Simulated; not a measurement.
The calculation used an electronic-structure code, DFT PBE, scalar-relativistic, plane waves, PAW. Cutoff 420 eV, Γ-centred meshes of about 0.25 Å⁻¹ or finer for metals and 0.3 Å⁻¹ for insulators (2π included), Gaussian smearing. No spin polarisation.

Structures of BW2, relaxed with PBE:

#1.

```cif
data_structure
_symmetry_space_group_name_H-M 'I4/mmm'
_symmetry_Int_Tables_number 139
_cell_length_a 2.7981
_cell_length_b 2.7981
_cell_length_c 9.8368
_cell_angle_alpha 90.000
_cell_angle_beta 90.000
_cell_angle_gamma 90.000
_cell_volume 77.02
loop_
_atom_site_label
_atom_site_type_symbol
_atom_site_symmetry_multiplicity
_atom_site_Wyckoff_symbol
_atom_site_fract_x
_atom_site_fract_y
_atom_site_fract_z
_atom_site_occupancy
B1 B 2 a 0.00000 0.00000 0.00000 1
W1 W 4 e 0.50000 0.50000 0.13345 1
```

#2.

```cif
data_structure
_symmetry_space_group_name_H-M 'Pnnm'
_symmetry_Int_Tables_number 58
_cell_length_a 4.7567
_cell_length_b 5.3973
_cell_length_c 3.0788
_cell_angle_alpha 90.000
_cell_angle_beta 90.000
_cell_angle_gamma 90.000
_cell_volume 79.04
loop_
_atom_site_label
_atom_site_type_symbol
_atom_site_symmetry_multiplicity
_atom_site_Wyckoff_symbol
_atom_site_fract_x
_atom_site_fract_y
_atom_site_fract_z
_atom_site_occupancy
B1 B 2 a 0.00000 0.00000 0.00000 1
W1 W 4 g 0.23437 0.34674 0.00000 1
```

#3.

```cif
data_structure
_symmetry_space_group_name_H-M 'P-3m1'
_symmetry_Int_Tables_number 164
_cell_length_a 3.0909
_cell_length_b 3.0909
_cell_length_c 4.7346
_cell_angle_alpha 90.000
_cell_angle_beta 90.000
_cell_angle_gamma 120.000
_cell_volume 39.17
loop_
_atom_site_label
_atom_site_type_symbol
_atom_site_symmetry_multiplicity
_atom_site_Wyckoff_symbol
_atom_site_fract_x
_atom_site_fract_y
_atom_site_fract_z
_atom_site_occupancy
B1 B 1 a 0.00000 0.00000 0.00000 1
W1 W 2 d 0.33333 0.66667 0.26253 1
```

With PBE the energies per atom relative to #1 are: #2 −334 meV, #3 −383 meV.

Problem. Does r2SCAN, as single points on these cells at 500 eV, keep the order?

Solution. The order stays #3 < #2 < #1.

| cell | group | coarse PBE screen (meV/atom, to 10) | PBE, fine mesh (meV/atom) | r2SCAN at the PBE cell (meV/atom) | r2SCAN pressure (GPa) | gap PBE (eV) | gap r2SCAN (eV) |
| --- | --- | --- | --- | --- | --- | --- | --- |
| #1 | I4/mmm | 0 | 0 | 0 | -4.3 | 0.00 | 0.00 |
| #2 | Pnnm | -320 | -334 | -359 | -4.3 | 0.00 | 0.00 |
| #3 | P-3m1 | -380 | -383 | -415 | -4.3 | 0.00 | 0.00 |

Energies count from #1, gaps are read on the mesh, and pressure is positive in compression.

Spin–orbit coupling, which can matter for W, is left out. With atoms moved at random, #3 came back. #1 and #2 had no clear such test and can be saddle points.

Wall time of the runs, where recorded: r2SCAN single point (3 runs, 3 to 6 atoms), 15 to 54 s each on one thread; PBE cell relaxation (3 runs, 3 to 6 atoms), 52 s to 3.7 min each on one thread; PBE phonon run, 7.4 min on 3 threads. They ran on Intel Xeon Platinum 8375C (Ice Lake). Launch command of the longest: `dft run input.yaml --threads 3 --pin off --max-ram 7680MiB --backend cpu --events-out ev --progress --plain --runs-dir out`. Each time covers all that its run computed. The hosts were shared, and the program was a development build.
